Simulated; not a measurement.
## What a trial cell of GaSi relaxes into

These are results of DFT PBE, scalar-relativistic, plane waves, PAW, not measurements. Cutoff 420 eV, Γ-centred k mesh, Gaussian smearing, no spin polarisation in the final step.

This is the end of a relaxation of cell and atoms.

```yaml
crystal:
  lattice:
    - [0.00000, 2.61861, 2.61861]
    - [2.61861, 0.00000, 2.61861]
    - [2.61861, 2.61861, 0.00000]
  atoms:
    - { symbol: Ga, position: [0.00000, 0.00000, 0.00000] }
    - { symbol: Si, position: [0.50000, 0.50000, 0.50000] }
```

The zero of energy is the elements' standard structures at the same level; no fitted shifts are applied.

**Question.** What space group does it have?

**Answer.** Fm-3m (No. 225). Conventional cell: a = 5.237 Å. Ga is coordinated by 6 Si at 2.62 Å; Si is coordinated by 6 Ga at 2.62 Å.

**Question.** What is its formation energy per atom?

**Answer.** 0.31 eV/atom.

**Question.** Is it a metal?

**Answer.** Yes, bands cross the Fermi level on the 18×18×18 mesh.

The final run used a 18×18×18 mesh on its 2-atom cell and 0.10 eV smearing. For metals, differences of a few meV/atom aren't resolved. The cell came from a trial start, so GaSi may not exist in this structure.

Cost: 2 runs of about 1.3 core-minutes in all, on Arm Neoverse V1 (shared hosts).